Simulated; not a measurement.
## Which arrangement of a defect in cubic perovskite BaZrO3 is lowest?

Calculated with an electronic-structure code (density functional theory, PAW, plane waves); no spin–orbit coupling unless a column names it. Supercell Ba8Si2Zr6O24, charge 0, a = 8.362 Å, b = 8.362 Å, c = 8.362 Å, α = 90.00°, β = 90.00°, γ = 90.00°, the single k point (¼, ¼, ¼) without its symmetry partners. All starts hold the same atoms, so total energies compare directly. Each was relaxed with PBEsol in a fixed cell; other functionals are single points on PBEsol atoms.

Starts (places in fractions of the cell):
- start 1: Si started on a Zr site and Si started on a Zr site, 5.91 Å apart on the ideal sites at (0.250, 0.250, 0.250; 0.250, 0.750, 0.750)
- start 2: Si started on a Zr site and Si started on a Zr site, 7.24 Å apart on the ideal sites at (0.250, 0.250, 0.250; 0.750, 0.750, 0.750)
- start 3: Si started on a Zr site and Si started on a Zr site, 4.18 Å apart on the ideal sites at (0.250, 0.250, 0.250; 0.250, 0.250, 0.750)

Which start is likely to end lowest, and by about how much?

PBEsol: start 3, by 0.26 eV over the next; HSE06: start 3, by 0.53 eV over the next.

```
  start  PBEsol energy above the lowest (eV)  HSE06 energy above the lowest (eV)  moment (μB; PBEsol, HSE06)    nearest atoms at the end (Å)
start 1                                 0.26                                0.53                 0 (no spin)  O 1.72, O 1.74, O 1.74, O 1.82
start 2                                 0.40                                0.60                 0 (no spin)  O 1.69, O 1.71, O 1.71, O 1.82
start 3                                 0.00                                0.00                 0 (no spin)  O 1.65, O 1.66, O 1.73, O 1.74
```

The functionals agree on the lowest. By HSE06 the Boltzmann weight of the second against the lowest is about 0.002 at 1000 K, before site counts and vibrations. In start 3 the two lie half a cell apart, so each meets a partner on both sides. By HSE06, against the pair started farthest apart (start 2), the nearest (start 3) lies 0.60 eV lower; the far pair isn't yet free of its partner and images.

Nearest atoms count from the first placed atom, else from the first vacant site. Each end is a point of small forces, not tested as a minimum, and a lower structure may exist that no start reached. The ideal cubic host may itself distort, and open points of one kind can be equal by symmetry.

Timing: 6 timed runs behind this (inputs of 40 atoms) needed 11 to 21 s of wall time each (median 13 s), on one NVIDIA GB300 GPU, with 8 threads of Arm Neoverse V2. For example: HSE06 single point (3 runs), 12 to 13 s each; PBEsol relaxation (2 runs), 16 to 21 s each. Launch command: `dft run in.yaml --threads 8 --pin off --max-ram 118750MiB --runs-dir r --events-out ev --progress --plain --backend cuda --devices 0,`. The times give a sense of scale, and aren't a controlled comparison. The machines were shared, and the program was a development build.
